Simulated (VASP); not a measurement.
# GaAs in VASP: relaxation of the atoms with LDA

Aim: the relaxation of the atoms of GaAs with LDA.

All numbers are computed with VASP 6.6.1; they aren't measurements. Logs are shortened: lines on timing, memory, paths and dates and some standing lists are left out, and cuts for length are marked.

**1. The slab as given**

The cell holds a slab with vacuum, 12 atoms: a = 3.967 Å, b = 5.611 Å, c = 30.296 Å, α = 90.00°, β = 90.00°, γ = 90.00°.

The cell was built by a generator and needn't be a form met in nature.

**2. Relaxation of the atoms, LDA**

Contents of INCAR:

```
SYSTEM = GaAs
PREC = Accurate
ENCUT = 520
EDIFF = 1E-7
ISMEAR = 0
SIGMA = 0.05
LREAL = .False.
LASPH = .True.
NELM = 120
ALGO = Normal
ISIF = 2
LWAVE = .False.
LCHARG = .False.
LDIPOL = .True.
IDIPOL = 3
DIPOL = 0.5 0.5 0.500
GGA = CA
IBRION = 2
NSW = 90
EDIFFG = -0.02
KPAR = 4
```

Contents of KPOINTS:

```
regular mesh
0
Gamma
  8 6 1
  0 0 0
```

Contents of POSCAR:

```
GaAs
1.0
    3.9672366900      0.0000000000      0.0000000000
    0.0000000000      5.6105200000      0.0000000000
    0.0000000000      0.0000000000     30.2956940500
Ga As
6 6
Direct
    0.0000000000      0.0000000000      0.3363124900
    0.5000000000      0.5000000000      0.4017861900
    0.0000000000      1.0000000000      0.4672631500
    0.5000000000      0.5000000000      0.5327368500
    0.0000000000      1.0000000000      0.5982138100
    0.5000000000      0.5000000000      0.6636875100
    0.5000000000      0.2500000000      0.3363124900
    0.0000000000      0.7500000000      0.4017861900
    0.5000000000      0.2500000000      0.4672631500
    0.0000000000      0.7500000000      0.5327368500
    0.5000000000      0.2500000000      0.5982138100
    0.0000000000      0.7500000000      0.6636875100
```

Potentials or basis: VASP PAW LDA potentials, release 64 (Ga_d, As).

Launch:

```
cat potpaw_LDA.64/Ga_d/POTCAR potpaw_LDA.64/As/POTCAR > POTCAR
mpirun -np 4 vasp_std > vasp.out
```

OUTCAR:

```text
SYSTEM = GaAs
   PREC = Accurate
   ENCUT = 520
   EDIFF = 1E-7
   ISMEAR = 0
   LREAL = .False.
   LASPH = .True.
   NELM = 120
   ISIF = 2
   GGA = CA
   IBRION = 2
   NSW = 90
   EDIFFG = -0.02

 ion  position               nearest neighbor table
   1  0.000  0.000  0.336-   8 2.43   7 2.43   7 2.43
   2  0.500  0.500  0.402-   7 2.43   8 2.43   8 2.43   9 2.43
   3  0.000  0.000  0.467-  10 2.43   9 2.43   9 2.43   8 2.43
   4  0.500  0.500  0.533-   9 2.43  10 2.43  10 2.43  11 2.43
   5  0.000  0.000  0.598-  12 2.43  11 2.43  11 2.43  10 2.43
   6  0.500  0.500  0.664-  11 2.43  12 2.43  12 2.43
   7  0.500  0.250  0.336-   2 2.43   1 2.43   1 2.43
   8  0.000  0.750  0.402-   1 2.43   2 2.43   2 2.43   3 2.43
   9  0.500  0.250  0.467-   4 2.43   3 2.43   3 2.43   2 2.43
  10  0.000  0.750  0.533-   3 2.43   4 2.43   4 2.43   5 2.43
  11  0.500  0.250  0.598-   6 2.43   5 2.43   5 2.43   4 2.43
  12  0.000  0.750  0.664-   5 2.43   6 2.43   6 2.43

  LATTYP: Found a simple orthorhombic cell.
 ALAT       =     3.9672366900
 B/A-ratio  =     1.4142135795
 C/A-ratio  =     7.6364725418

  Lattice vectors:

 A1 = (   3.9672366900,   0.0000000000,   0.0000000000)
 A2 = (   0.0000000000,   5.6105200000,   0.0000000000)
 A3 = (   0.0000000000,   0.0000000000,  30.2956940500)

Analysis of symmetry for initial positions (statically):
=====================================================================
 Subroutine PRICEL returns:
 Original cell was already a primitive cell.

 Routine SETGRP: Setting up the symmetry group for a
 simple orthorhombic supercell.

 Subroutine GETGRP returns: Found  4 space group operations
 (whereof  2 operations were pure point group operations)
 out of a pool of  8 trial point group operations.

The static configuration has the point symmetry C_1h.
 The point group associated with its full space group is C_2v.

Analysis of symmetry for dynamics (positions and initial velocities):
=====================================================================
 Subroutine PRICEL returns:
 Original cell was already a primitive cell.

 Routine SETGRP: Setting up the symmetry group for a
 simple orthorhombic supercell.

 Subroutine GETGRP returns: Found  4 space group operations
 (whereof  2 operations were pure point group operations)
 out of a pool of  8 trial point group operations.

The dynamic configuration has the point symmetry C_1h.
 The point group associated with its full space group is C_2v.
[... 149 lines left out ...]
  volume of cell :      674.33
 maximum number of plane-waves:     18211
 NGX is ok and might be reduce to    30
   NGX = 15   NGY = 21   NGZ =113

--------------------------------------- Ionic step        1  -------------------------------------------

 number of electron     107.9999982 magnetization

 Free energy of the ion-electron system (eV)
  ---------------------------------------------------
  ext. energy  EPLUGINS =         0.00000000
  ---------------------------------------------------
  free energy    TOTEN  =       -54.24164707 eV

  energy without entropy =      -54.24164707  energy(sigma->0) =      -54.24164707

------------------------ aborting loop because EDIFF is reached ----------------------------------------

  FORCE on cell =-STRESS in cart. coord.  units (eV):
  Direction    XX          YY          ZZ          XY          YZ          ZX
  --------------------------------------------------------------------------------------
  -------------------------------------------------------------------------------------
  Total       -2.1578126     -2.1164191      0.9406872      0.0000000      0.0000000      0.0000000
  in kB       -5.1268685     -5.0285193      2.2350318      0.0000000      0.0000000      0.0000000
  external PRESSURE =      -2.6401187 kB  Pullay stress =       0.0000000 kB
[... 119 lines left out ...]
  FREE ENERGIE OF THE ION-ELECTRON SYSTEM (eV)
  ---------------------------------------------------
  free  energy   TOTEN  =       -55.0464163423 eV

  energy  without entropy=      -55.0464163423  energy(sigma->0) =      -55.04641634

[... ionic steps 4 to 15 ...]

--------------------------------------- Ionic step       16  -------------------------------------------

 number of electron     107.9999970 magnetization

------------------------ aborting loop because EDIFF is reached ----------------------------------------
[... 81 lines left out ...]
  FREE ENERGIE OF THE ION-ELECTRON SYSTEM (eV)
  ---------------------------------------------------
  free  energy   TOTEN  =       -55.6094957983 eV

  energy  without entropy=      -55.6094957983  energy(sigma->0) =      -55.60949580

 dipolmoment           0.000000      0.000000      0.000000 electrons x Angstroem

--------------------------------------- Ionic step       18  -------------------------------------------

 number of electron     107.9999969 magnetization

 dipolmoment           0.000000      0.000000     -0.000000 electrons x Angstroem

 Free energy of the ion-electron system (eV)
  ---------------------------------------------------
  ext. energy  EPLUGINS =         0.00000000
  ---------------------------------------------------
  free energy    TOTEN  =       -55.60972401 eV

  energy without entropy =      -55.60972401  energy(sigma->0) =      -55.60972401

 E-fermi :  -1.3080     XC(G=0):  -4.4333

 val. band max:       -1.5179936750   @ k =   0.0000   0.0000   0.0000
 cond. band min:      -0.7361106845   @ k =   0.5000   0.0000   0.0000
 fundamental gap:      0.7818829905
 Fermi energy:        -1.3080216470

 k-point     1 :       0.0000    0.0000    0.0000
  band No.  band energies     occupation
      1     -16.6411      2.00000
      2     -16.6407      2.00000
      3     -16.5672      2.00000
      4     -16.5621      2.00000
      5     -16.5349      2.00000
      6     -16.5275      2.00000
[... 1329 lines left out ...]
     63       2.7073      0.00000
     64       2.7073      0.00000

------------------------ aborting loop because EDIFF is reached ----------------------------------------

 vacuum level on the upper side and lower side of the slab       (xc-potential included)        -0.094        -0.094

  FORCE on cell =-STRESS in cart. coord.  units (eV):
  Direction    XX          YY          ZZ          XY          YZ          ZX
  --------------------------------------------------------------------------------------
  -------------------------------------------------------------------------------------
  Total       -2.5468507     -1.2945398     -0.2433077      0.0000000      0.0000000      0.0000000
  in kB       -6.0512059     -3.0757701     -0.5780884      0.0000000      0.0000000      0.0000000
  external PRESSURE =      -3.2350215 kB  Pullay stress =       0.0000000 kB
[... 27 lines left out ...]
  FREE ENERGIE OF THE ION-ELECTRON SYSTEM (eV)
  ---------------------------------------------------
  free  energy   TOTEN  =       -55.6097240144 eV

  energy  without entropy=      -55.6097240144  energy(sigma->0) =      -55.60972401

 reached required accuracy - stopping structural energy minimisation

 vacuum level on the upper side and lower side of the slab         3.473         3.473
```

OSZICAR:

```text
N       E                     dE             d eps       ncg     rms          rms(c)
DAV:   1     0.885048889466E+03    0.88505E+03   -0.47085E+04  2728   0.170E+03
DAV:   2     0.736434987727E+02   -0.81141E+03   -0.79120E+03  3024   0.410E+02
DAV:   3    -0.463782665081E+02   -0.12002E+03   -0.11620E+03  3104   0.156E+02
[... 267 lines left out ...]
DAV:   2    -0.556097196595E+02   -0.33219E-03   -0.36148E-03  3448   0.274E-01    0.172E-02
DAV:   3    -0.556097252473E+02   -0.55878E-05   -0.14700E-04  3408   0.862E-02    0.112E-02
DAV:   4    -0.556097234671E+02    0.17802E-05   -0.17145E-05  3112   0.651E-02    0.491E-03
DAV:   5    -0.556097236907E+02   -0.22354E-06   -0.58432E-06  3160   0.354E-02    0.206E-03
DAV:   6    -0.556097239341E+02   -0.24342E-06   -0.20034E-06  3792   0.835E-03    0.122E-03
DAV:   7    -0.556097240144E+02   -0.80290E-07   -0.33532E-07  2224   0.285E-03
  18 F= -.55609724E+02 E0= -.55609724E+02  d E =-.228216E-03
```

CONTCAR:

```text
GaAs
   1.00000000000000
     3.9672366900000000    0.0000000000000000    0.0000000000000000
     0.0000000000000000    5.6105200000000002    0.0000000000000000
     0.0000000000000000    0.0000000000000000   30.2956940500000016
  Ga              As
     6     6
Direct
     0.0000000000000000    0.0562991847721233    0.3510907692101452
     0.5000000000000000    0.4790973532027623    0.3985100987355575
     0.0000000000000000    0.9835167666049477    0.4685547694318053
     0.5000000000000000    0.4835167666049480    0.5314452305681946
     0.0000000000000000    0.9790973532027623    0.6014899012644426
     0.5000000000000000    0.5562991847721231    0.6489092307898546
     0.5000000000000000    0.2652585546011585    0.3280091160968574
     0.0000000000000000    0.7303331541672854    0.4025761920432381
     0.5000000000000000    0.2354949866517224    0.4658097630681145
     0.0000000000000000    0.7354949866517224    0.5341902369318856
     0.5000000000000000    0.2303331541672856    0.5974238079567619
     0.0000000000000000    0.7652585546011584    0.6719908839031428

  0.00000000E+00  0.00000000E+00  0.00000000E+00
  0.00000000E+00  0.00000000E+00  0.00000000E+00
  0.00000000E+00  0.00000000E+00  0.00000000E+00
  0.00000000E+00  0.00000000E+00  0.00000000E+00
  0.00000000E+00  0.00000000E+00  0.00000000E+00
  0.00000000E+00  0.00000000E+00  0.00000000E+00
  0.00000000E+00  0.00000000E+00  0.00000000E+00
  0.00000000E+00  0.00000000E+00  0.00000000E+00
  0.00000000E+00  0.00000000E+00  0.00000000E+00
  0.00000000E+00  0.00000000E+00  0.00000000E+00
  0.00000000E+00  0.00000000E+00  0.00000000E+00
  0.00000000E+00  0.00000000E+00  0.00000000E+00
```

It took 2.3 h on 4 MPI ranks of Intel Xeon Platinum 8375C at 2.90GHz (Ice Lake), shared host; peak memory 0.97 GiB.

What came out:

| Quantity | Value |
| --- | --- |
| Free energy | -55.6097 eV |
| Energy gained by relaxing | 114.0 meV/atom |
| Ionic steps | 18 |
| Largest force after relaxing | 0.015 eV/Å |
| Band gap on the k mesh | 0.78 eV, indirect (least direct gap 1.01 eV) |

Forces on the atoms (eV/Å):
```
Ga   0.000 -0.004  0.014
Ga   0.000  0.005  0.003
Ga   0.000  0.004  0.002
Ga   0.000  0.004 -0.002
Ga   0.000  0.005 -0.003
Ga   0.000 -0.004 -0.014
As   0.000 -0.010  0.010
As   0.000  0.007 -0.008
As   0.000 -0.001  0.011
As   0.000 -0.001 -0.011
As   0.000  0.007  0.008
As   0.000 -0.010 -0.010
```

Step by step:
```tsv
step	energy change (eV)	largest force (eV/Å)	pressure (GPa)
1	0.0000	1.5984	-0.26
2	-0.4047	1.2985	-0.23
3	-0.8048	0.9671	-0.16
4	-1.1321	0.6270	-0.34
5	-1.2788	0.4988	-0.54
6	-1.3202	0.3140	-0.48
7	-1.3202	0.3076	-0.48
8	-1.3412	0.2122	-0.44
9	-1.3499	0.1802	-0.40
10	-1.3625	0.1156	-0.36
11	-1.3628	0.1224	-0.35
12	-1.3660	0.0840	-0.35
13	-1.3664	0.0492	-0.35
14	-1.3675	0.0239	-0.35
15	-1.3676	0.0258	-0.35
16	-1.3678	0.0231	-0.34
17	-1.3678	0.0249	-0.34
18	-1.3681	0.0147	-0.32
```

Final structure:
```cif
data_structure
_symmetry_space_group_name_H-M 'P 1'
_symmetry_Int_Tables_number 1
_cell_length_a 3.9672
_cell_length_b 5.6105
_cell_length_c 30.2957
_cell_angle_alpha 90.000
_cell_angle_beta 90.000
_cell_angle_gamma 90.000
_cell_volume 674.33
loop_
_atom_site_label
_atom_site_type_symbol
_atom_site_fract_x
_atom_site_fract_y
_atom_site_fract_z
_atom_site_occupancy
Ga1 Ga 0.00000 0.05630 0.35109 1
Ga2 Ga 0.50000 0.47910 0.39851 1
Ga3 Ga 0.00000 0.98352 0.46855 1
Ga4 Ga 0.50000 0.48352 0.53145 1
Ga5 Ga 0.00000 0.97910 0.60149 1
Ga6 Ga 0.50000 0.55630 0.64891 1
As1 As 0.50000 0.26526 0.32801 1
As2 As 0.00000 0.73033 0.40258 1
As3 As 0.50000 0.23549 0.46581 1
As4 As 0.00000 0.73549 0.53419 1
As5 As 0.50000 0.23033 0.59742 1
As6 As 0.00000 0.76526 0.67199 1
```

Expect the measured gap to be larger: semilocal functionals such as LDA lack the derivative discontinuity.
